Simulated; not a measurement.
## A strain series on InAs (zincblende): uniaxial along [111], other directions held

InAs built on the zincblende prototype, relaxed with r2SCAN in a PAW code, then strained (uniaxial along [111], other directions held; changes of length per length, axes as in the cell below) with the atoms relaxed again within the symmetry that is left. It is cubic, F-43m (No. 216); conventional cell a = 6.109 Å, 28.50 Å³ an atom. In has 4 As at 2.65 Å; As has 4 In at 2.65 Å. (Simulation; spin polarisation is off.)

```
In As
1.0
     0.00000    3.05459    3.05459
     3.05459    0.00000    3.05459
     3.05459    3.05459    0.00000
In As
1 1
Cartesian
  0.0000 0.0000 0.0000
  1.5273 1.5273 1.5273
```

Gaps are the least over each mesh (HSE06 6×6×6 when unstrained) and the special points, which keep their unstrained names.

```csv
strain (%),"gap, HSE06 (eV)","edges, HSE06"
-3.72,0.411,Γ
-1.56,0.382,Γ
-0.5,0.366,Γ
0.0,0.358,Γ
+1.43,0.241,Γ
```

Problem. Estimate the row for a strain of +3.29 %.

Solution.
```csv
strain (%),"gap, HSE06 (eV)","edges, HSE06"
+3.29,0.092,Γ
```

Between zero and the nearest strains the slope of the HSE06 gap against strain is -0.015 eV per percent for negative and -0.082 for positive strain.

Spin-orbit coupling is left out, which matters wherever the heavy atoms make up the band edges.

Gaps or overlaps of about a tenth of an eV are at the limit of these meshes: between the points read a gap can be smaller or closed.

The meshes of the hybrids are coarse, so their gaps aren't converged to the digits shown.

Cost: 6 timed runs behind this (HSE06 single point; inputs of 2 atoms) took 29 s to 2.5 min of wall time each (median 44 s), on 2 to 4 threads of AMD EPYC 7R13 (Zen 3) or Intel Xeon at 2.5 GHz (Skylake/Cascade Lake), where recorded, plus one NVIDIA H100 GPU for one of the runs. Launch command of the longest: `dft run input.yaml --threads 4 --pin off --max-ram 4608MiB --backend cpu --events-out ev --progress --plain --runs-dir out`. Some hosts were shared with other jobs. The program was a development build.
